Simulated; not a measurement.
Relaxed sheet of SrCl$_{2}$ (a trial structure of the 1T type):

```
CELL_PARAMETERS angstrom
4.40071 0.00000 0.00000
-2.20036 3.81113 0.00000
0.00000 0.00000 32.00000
ATOMIC_POSITIONS crystal
Sr 0.00000 0.00000 0.50000
Cl 0.33333 0.66667 0.54417
Cl 0.66667 0.33333 0.45583
```

The calculation used DFT PBE+D3(BJ), scalar-relativistic, plane waves, PAW. Plane waves to 420 eV, a k mesh through Γ of 6×6×1 on the computed 3-atom cell and Gaussian smearing (0.02 eV); no spin polarisation. No periodic images along c.

Atoms relax at each strain; stress is positive in compression. Unstrained: gap 5.87 eV, thickness 2.827 Å.

(1) Which strain in the plane gives ΔE (meV/cell) = 41.7, σxx (N/m) = -0.94, σyy (N/m) = -0.94?

Answers

(1) Biaxial strain of +4 %. Stress that grows in proportion gives ΔE = ½σεA, with A = 16.77 Å² unstrained and both stresses added, so ε is about +4.3 %; negative stress means stretching. The gap is then 5.56 eV.

Wall-clock times with 3 atoms in the input, where recorded: PBE+D3(BJ) cell relaxation, 14 s; PBE+D3(BJ) relaxation (5 runs), 19 to 24 s each. They ran on one thread (processor not recorded). This isn't a like-for-like benchmark. The program was a development build.
